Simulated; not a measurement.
Level: PBE, no spin polarisation; 420 eV; 8×8×8 Γ-centred mesh; fermi-dirac occupations (width 0.1 eV); the program, fixed geometry.

Computed maps in the lattice plane spanned by a (left to right, 4.50 Å, 14 points from zero) and b (bottom to top, 4.50 Å, 14 points from zero), 90° apart, at height 0.000 along c. The fields are smooth PAW ones with compensation charges, not the true ones near nuclei.

Valence density. Digits on a logarithmic scale: 0 up to 0.03 e/Å³, each further digit a factor of 1.6, 9 from 1.3 e/Å³ up:
```
99977999997799
99766799976679
87655677765567
87655555555567
99765444445679
99975433345799
99975433345799
99975433345799
99765444445679
87655555555567
87655677765567
99766799976679
99977999997799
99988999998899
```

ELF. Ten even steps from '0' (0.05) to '9' (1.00):
```
24664300034664
66543432343456
66412344432146
44321245421234
23432111112343
00344100014430
90245100015420
00344100014430
23432111112343
44321245421234
66412344432146
66543432343456
24664300034664
02664209024662
```

Q: The cell is Bi$_{2}$Te$_{2}$Se. Which atoms lie within 0.2 Å of this plane, and where (fractions of a and b)?

A: Se at (0.00, 0.00), Te at (0.50, 0.00), Te at (0.00, 0.50). The whole cell:
```
Se Bi Te
1.0
     0.00000    4.50239    0.00000
     4.50239    0.00000    0.00000
     2.25120    2.25120   -7.06602
Se Bi Te
1 2 2
Direct
  0.00000 0.00000 0.00000
  0.35300 0.35300 0.29400
  0.64700 0.64700 0.70600
  0.50000 0.00000 0.00000
  0.00000 0.50000 0.00000
```

Origin: a known structure type with other elements, at an estimated volume, so it need not be a known compound. Caveats: many states at the Fermi level without spin polarisation, so a magnetic state may lie lower; atoms or cell far from equilibrium.

Run time: the run behind this (5 atoms in its input) took 83 s of wall time on one thread (processor not recorded). The program was a development build.
